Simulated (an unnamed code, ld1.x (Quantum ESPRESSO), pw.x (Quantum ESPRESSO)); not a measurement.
# Equation-of-state test of one TM potential (nitrogen (N))

```
Element                 : N
Generator               : ld1.x (Quantum ESPRESSO) 7.5
Type                    : norm-conserving Troullier–Martins (Kleinman–Bylander form)
Functional              : PBE
Relativity              : scalar-relativistic
Frozen core             : [He]
Valence charge          : 5
Reference configuration : 2s2 2p3
Partial waves           : 2s (bound): rc 0.85 bohr; 3d channel at 0.05 Ry: rc 1.85 bohr; 2p (bound): rc 2.30 bohr
Local potential         : the p channel
Core correction         : none
```

Crystal test: fcc N in pw.x 7.5, no spin, 18³ k-points, Fermi–Dirac smearing 0.01 Ry, cutoffs 170/680 Ry. The reference is all-electron LAPW (unnamed code) with the same functional, mesh and smearing; V0 and B0 come from Birch–Murnaghan fits to the pressures at five volumes. Errors are pseudo minus all-electron; Δ is the rms difference of the E(V) curves that follow from these fits, minima aligned, over ±6 % about the mean V0. Mesh and smearing are coarse, so the numbers serve the comparison and aren't converged zero-temperature values; the lattice is a test structure that the element need not adopt. Spin polarisation is left out.

```csv
V (Å³/atom),P all-electron (GPa),P pseudo (GPa)
7.222,10.44,49.11
7.412,5.03,40.20
7.602,0.28,32.33
7.792,-3.90,25.38
7.982,-7.58,19.23
```

All-electron: a0 = 3.123 Å (V0 = 7.61 Å³/atom), B0 = 177.0 GPa.

Pseudopotential: mean pressure error (GPa): +32.39. The pressure does not cross zero within the volumes sampled, so no fit is given. The largest radius (2.30 bohr) exceeds half the bond length (2.09 bohr), so the spheres overlap, which is one possible source of error among others. This is a poor potential for the solid. Atomic configuration tests: 1 of 7 tests not solved or not reliable.

Problem. At the middle volume, how do free energy and pressure move when the wave cutoff is lowered (ecutrho kept at four times it)?

Solution.

```tsv
cutoff (Ry)	shift of F (meV/atom)	shift of P (GPa)
76	+67.2	+0.15
102	+46.2	-1.71
136	+9.6	-1.06
```

The run at the middle volume (195 k-points, 5 iterations) took about 32 s on one core of a shared host (Neoverse-V1, 32 threads, 247 GiB, load 10).
